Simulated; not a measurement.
## Lattice vibrations of LiAlH₄ at Γ

Level of theory: DFT PBE, scalar-relativistic, plane waves, PAW. Settings: 420 eV plane-wave cutoff, Γ-centred 2×4×4 mesh, fixed occupations. No spin polarisation. Phonons by linear response, acoustic sum rule imposed.

Equilibrium structure at this level:
```
CELL_PARAMETERS angstrom
11.32733 0.00000 0.00000
0.00000 3.71697 4.24248
0.00000 -3.71697 4.24248
ATOMIC_POSITIONS crystal
Li 0.35202 0.19092 0.91978
Li 0.85202 0.41978 0.69092
Li 0.14798 0.69092 0.41978
Li 0.64798 0.91978 0.19092
Al 0.40267 0.66311 0.20365
Al 0.90267 0.70365 0.16311
Al 0.09733 0.16311 0.70365
Al 0.59733 0.20365 0.66311
H 0.37776 0.86627 0.97595
H 0.38405 0.39652 0.13229
H 0.19078 0.20812 0.91233
H 0.46204 0.29608 0.68651
H 0.88405 0.63229 0.89652
H 0.87776 0.47595 0.36627
H 0.96204 0.18651 0.79608
H 0.69078 0.41233 0.70812
H 0.30922 0.70812 0.41233
H 0.53796 0.68651 0.29608
H 0.03796 0.79608 0.18651
H 0.12224 0.36627 0.47595
H 0.11595 0.89652 0.63229
H 0.80922 0.91233 0.20812
H 0.61595 0.13229 0.39652
H 0.62224 0.97595 0.86627
```

The structure comes from a generated guess, relaxed at this level; another structure or a mixture of phases may lie lower.

Optical modes at Γ (transverse, no macroscopic field):
```
frequency (THz)  degeneracy  IR intensity of the level ((D/Å)²/amu)
           1.66           1                                    0.01
           1.93           1                                    0.10
           1.97           1                                    0.10
           1.98           1                                    0.00
           2.81           1                                    0.00
           2.82           1                                    0.00
           2.85           1                                    0.22
           3.39           1                                    0.34
           3.47           1                                    0.14
           3.78           1                                    0.00
           5.49           1                                    0.02
           5.70           1                                    0.00
           5.71           1                                    0.15
           6.32           1                                    3.98
           6.65           1                                   10.63
           6.89           1                                    0.00
           7.57           1                                    0.00
           8.54           1                                    1.18
           8.73           1                                    0.70
           9.15           1                                    4.06
           9.22           1                                    4.85
           9.54           1                                    0.00
          10.05           1                                    0.21
          10.82           1                                    2.07
          10.98           1                                    0.00
          11.46           1                                    0.00
          11.64           1                                    4.36
          11.90           1                                    0.39
          12.32           1                                    0.08
          12.37           1                                    0.91
          13.85           1                                    1.14
          14.02           1                                    0.00
          14.95           1                                    0.63
          19.66           1                                   52.45
          20.24           1                                    4.33
          20.33           1                                    0.00
          20.90           1                                   48.36
          21.86           1                                    7.10
          21.89           1                                    1.14
          21.95           1                                    1.05
          22.64           1                                    0.00
          23.53           1                                   48.54
          23.58           1                                    0.94
          23.72           1                                    0.00
          23.84           1                                    6.46
          23.94           1                                    2.65
          23.99           1                                   28.05
          24.18           1                                   12.18
          24.51           1                                    1.16
          24.89           1                                    6.73
          25.38           1                                    0.00
          26.47           1                                    0.19
          26.83           1                                    0.00
          52.15           1                                   12.83
          52.17           1                                    0.00
          52.44           1                                   90.87
          52.56           1                                   51.36
          52.73           1                                   11.81
          53.31           1                                    0.13
          53.55           1                                    0.00
          53.77           1                                   29.95
          53.79           1                                   53.95
          54.19           1                                    0.44
          54.26           1                                    1.38
          54.50           1                                    0.00
          56.25           1                                   16.90
          56.31           1                                    1.58
          56.35           1                                    0.35
          56.35           1                                    0.00
```

All 69 optical modes at Γ are real: no displacement of atoms at fixed cell lowers the energy to second order. Strains and modes at other wave vectors aren't tested by this run.

| Quantity | Value |
| --- | --- |
| Electronic dielectric constant ε∞ (principal values) | 2.35, 2.41, 2.42 |
| Static dielectric constant ε0 (principal values) | 3.8, 4.7, 5.3 |
| Refractive index √ε∞, mean | 1.55 |
| Kohn–Sham gap on the mesh | 5.19 eV |
| Cost | 10 min on 1 thread of Arm Neoverse V1 (shared host), peak memory 1.4 GiB |

Born effective charges (e):
| atom | Z*xx | Z*yy | Z*zz | mean |
| --- | --- | --- | --- | --- |
| Li (atom 1) | 1.08 | 0.89 | 0.94 | 0.97 |
| Al (atom 5) | 1.47 | 1.63 | 1.46 | 1.52 |
| H (atom 9) | -0.52 | -0.87 | -0.47 | -0.62 |
| H (atom 10) | -0.49 | -0.53 | -0.90 | -0.64 |
| H (atom 11) | -0.76 | -0.54 | -0.54 | -0.61 |
| H (atom 12) | -0.78 | -0.59 | -0.49 | -0.62 |
